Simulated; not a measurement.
`CC(=O)OB(Cl)Cl` + NH₃ → `NB(Cl)Cl` + `CC(=O)O` at 700 K and 1 bar (ligand exchange at a B–O bond).

Gas-phase electronic energies from the program, PBE0-D4/def2-TZVP geometries. CCSD(T)/CBS is the MP2 limit (def2-TZVPP, def2-QZVPP) plus CCSD(T) − MP2 in def2-TZVPP, frozen cores. This one scheme is used for every species. Each species was taken in one conformer, which may not be the lowest.

```json
{"species": "`CC(=O)OB(Cl)Cl`", "CCSD(T)/CBS energy (Eh)": "-1172.74575", "H − E (kJ/mol)": "236.0", "S (J/(mol·K))": "505.7"}
{"species": "NH₃", "CCSD(T)/CBS energy (Eh)": "-56.50880", "H − E (kJ/mol)": "116.9", "S (J/(mol·K))": "226.5"}
{"species": "`NB(Cl)Cl`", "CCSD(T)/CBS energy (Eh)": "-1000.39362", "H − E (kJ/mol)": "139.8", "S (J/(mol·K))": "367.9"}
{"species": "`CC(=O)O`", "CCSD(T)/CBS energy (Eh)": "-228.87529", "H − E (kJ/mol)": "215.3", "S (J/(mol·K))": "365.4"}
```

H − E and S are ideal-gas, rigid-rotor, harmonic terms from PBE0-D4/def2-TZVP, for one conformer and one mirror image of each species. 1 Eh = 2625.50 kJ/mol, R = 8.31446 J/(mol·K).

Q: By hand: ΔE, ΔH, ΔS and ΔG.

A: ΔE = (-1000.39362) + (-228.87529) − (-1172.74575) − (-56.50880) = -0.01436 Eh = -37.7 kJ/mol. Δ(H − E) = 139.8 + 215.3 − 236.0 − 116.9 = 2.2, so ΔH = -35.5 kJ/mol. ΔS = 367.9 + 365.4 − 505.7 − 226.5 = 1.1 J/(mol·K). ΔG = -35.5 − 700 × (1.1)/1000 = -36.3 kJ/mol.

Q: By hand: the equilibrium constant, and the temperature at which ΔG would vanish if ΔH and ΔS stayed fixed.

A: log₁₀ K = −ΔG/(RT ln 10) = 2.7. ΔH and −TΔS have one sign here, so there is no such temperature. One of them is within its doubt of zero, so this could turn.

The number of gas molecules stays the same, so ΔS is small and ΔH decides. A doubt of 5 kJ/mol in ΔE shifts log₁₀ K by 0.4 here. Other conformers and mirror images would add mixing entropy, several J/(mol·K) or more a flexible species. Modes under 60 cm⁻¹, often nearly free rotors, make the harmonic entropy too high. These are equilibria of isolated gas molecules and say nothing of rates. Largest T1 diagnostic: 0.015 (customary marks: 0.02 for closed shells, 0.045 for open ones).

Wall-clock times of runs on species here (4 to 10 atoms): PBE0-D4/def2-TZVPP single point (4 runs), 0.46 to 4.5 s each on 2 to 4 threads; CCSD(T)/def2-QZVPP single point, 10 s on 2 threads; MP2/def2-QZVPP single point (3 runs), 8.5 to 33 s each on 2 to 4 threads; CCSD(T)/def2-TZVPP single point (4 runs), 1.6 s to 7.4 min each on 2 to 4 threads, plus one NVIDIA H100 GPU for one of the runs; PBE0-D4/def2-TZVP relaxation (4 runs), 2.4 to 81 s each on 2 to 4 threads; PBE0-D4/def2-TZVP vibrational analysis (4 runs), 7.5 s to 4 min each on 2 to 4 threads. They ran on AMD EPYC 7R13 or Arm Neoverse V2 (where recorded). Some hosts and some GPUs were shared with other jobs. The program was a development build.
